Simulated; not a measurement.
What does this script print? It uses the DFT code, driven from Python.

`run_prototypes.py`:
```python
# -*- coding: utf-8 -*-
"""Relaxed energies of Ti3Ga in several structure types."""

from dataclasses import dataclass
import logging
import sys

import dft
import numpy as np
import spglib
from tabulate import tabulate

logging.basicConfig(stream=sys.stdout, format="[%(levelname)s] %(message)s")
log = logging.getLogger("calc")
log.setLevel(logging.INFO)


@dataclass
class Settings:
    kspacing: float = 0.27
    filling: str = "gaussian"
    smearing_width: float = 0.05


settings = Settings()


def reo3(first, second, a):
    return (
        dft.Lattice.cubic(a)
        .space_group(221)
        .atom(first, (0, 0, 0))
        .atom(second, (0.5, 0, 0))
    )


def cu3au(a_site, b_site, a):
    return (
        dft.Lattice.cubic(a)
        .space_group(221)
        .atom(a_site, (0, 0, 0))
        .atom(b_site, (0, 0.5, 0.5))
    )


def fe3al(first, second, a):
    return (
        dft.Lattice.fcc(a)
        .space_group(225)
        .atom(first, (0, 0, 0))
        .atom(second, (0.5, 0.5, 0.5))
        .atom(second, (0.25, 0.25, 0.25))
        .primitive()
    )


def solve(name, crystal):
    calc = (
        crystal.calculation()
        .basis(19 * dft.Ha)
        .functional(dft.Functional.LDA)
        .kpoints(spacing=settings.kspacing)
        .occupations(settings.filling, width=settings.smearing_width)
        .stress()
        .band_table()
    )
    calc = calc.relax(force_tolerance=0.02, cell=True)
    return calc.run()


def pressure_gpa(outcome):
    return float(np.trace(outcome.report["stress_gpa"]) / 3)


def space_group(outcome):
    sites = outcome.report["lattice"]["sites"]
    kinds = sorted({site["symbol"] for site in sites})
    cell = (outcome.lattice.cell_ang, [site["position_frac"] for site in sites], [kinds.index(site["symbol"]) for site in sites])
    return spglib.get_spacegroup(cell, symprec=0.01)


def volume_per_atom(outcome):
    return abs(np.linalg.det(outcome.lattice.cell_ang)) / len(outcome.lattice.sites)


def main():
    # a is a first guess in angstrom
    phases = {}
    phases["ReO3"] = reo3("Ga", "Ti", 4.4)
    phases["Cu3Au"] = cu3au("Ga", "Ti", 4.03)
    phases["Fe3Al"] = fe3al("Ga", "Ti", 6.4)

    done = {}
    for name, crystal in phases.items():
        try:
            done[name] = solve(name, crystal)
        except dft.NonConvergedError as error:
            print(name, "did not converge:", str(error)[:120])

    energy = {name: o.report["energy_sigma0_ev"] / len(o.lattice.sites) for name, o in done.items()}
    lowest = min(energy.values())
    rows = [(name, len(o.lattice.sites), 1000 * (energy[name] - lowest), pressure_gpa(o), space_group(o), volume_per_atom(o)) for name, o in done.items()]
    rows.sort(key=lambda row: row[2])
    print(tabulate(rows, headers=["phase", "atoms", "dE (meV/atom)", "P (GPa)", "space group", "V (A^3/atom)"], floatfmt=".4f", tablefmt="rst"))


if __name__ == "__main__":
    main()
```

```console
$ python run_prototypes.py
=======  =======  ===============  =========  =============  ==============
phase      atoms    dE (meV/atom)    P (GPa)  space group      V (A^3/atom)
=======  =======  ===============  =========  =============  ==============
Cu3Au          4           0.0000    -0.0456  Pm-3m (221)           15.0583
Fe3Al          4         145.3849    -0.0157  Fm-3m (225)           15.1239
ReO3           4        1900.2375     0.0033  Pm-3m (221)           26.2756
=======  =======  ===============  =========  =============  ==============
```

Reading the output:
- Pressure is positive in compression.
- The cells are built on prototypes, so most aren't the phase found in nature. Rows bear the name of their start, and a relaxation keeps or raises the symmetry. Differences under about 40 meV an atom lie within the error of mesh and functional.
- Finished in 62 s on 1 thread of Arm Neoverse V2, on a shared host, peak memory 0.48 GiB.

(A comment or docstring line of the script was reworded after the run, the code is as it ran; lines on the test bed's own set-up are left out of the output.)
